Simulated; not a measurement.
# What a trial cell of Zn relaxes into

These are results of an electronic-structure code, DFT PBE, scalar-relativistic, plane waves, PAW, not measurements. Cutoff 420 eV, Γ-centred k mesh, Gaussian smearing, no spin polarisation in the final step.

The start puts Zn on the sites of a reported P cell (P4/mmm, No. 123), at a guessed volume.

```yaml
crystal:
  lattice:
    - [2.58143, 0.00000, 0.00000]
    - [0.00000, 2.58143, 0.00000]
    - [0.00000, 0.00000, 2.64493]
  atoms:
    - { symbol: Zn, position: [0.00000, 0.00000, 0.00000] }
```

Steps on the 22×22×20 mesh (1 atom). 5 of 6 steps are shown, and the free energy counts from the last. Trial steps that were taken back and renewals of the plane-wave basis can be among the rows.

```tsv
step	ΔF (meV/atom)	V (Å³/atom)	P (GPa)
1	4.5	17.63	1.65
2	1.9	17.92	0.73
3	0.7	18.18	-0.03
4	0.2	18.18	0.02
6	0.0	18.18	-0.01
```

A final relaxation ran on a 22×22×20 mesh. The relaxed crystal, Pm-3m (No. 221):

Space group Pm-3m (No. 221). a = 2.630 Å, b = 2.630 Å, c = 2.630 Å, α = 90.00°, β = 90.00°, γ = 90.00°
```tsv
atom	site	symmetry	x	y	z
Zn	1a	m-3m	0.0000	0.0000	0.0000
```

For Zn, the volume per atom is 18.18 Å³, the density is 5.97 g/cm³ and the energy over the standard structure is 0.23 eV/atom. The gap on the 22×22×20 mesh is 0 eV (a metal).

Energies count from the standard state of Zn at the same level.

The final run used a 22×22×20 mesh on its 1-atom cell and 0.10 eV smearing. The k mesh leaves about 4 meV/atom of noise in metals.

A structure relaxed within its symmetry needn't be a true minimum.

Timing: 3 timed runs behind this took 1 to 64 s of wall time each, on one thread (processor not recorded). For example: PBE single point, 1 s; PBE cell relaxation, 64 s. This isn't a like-for-like benchmark. The program was a development build.
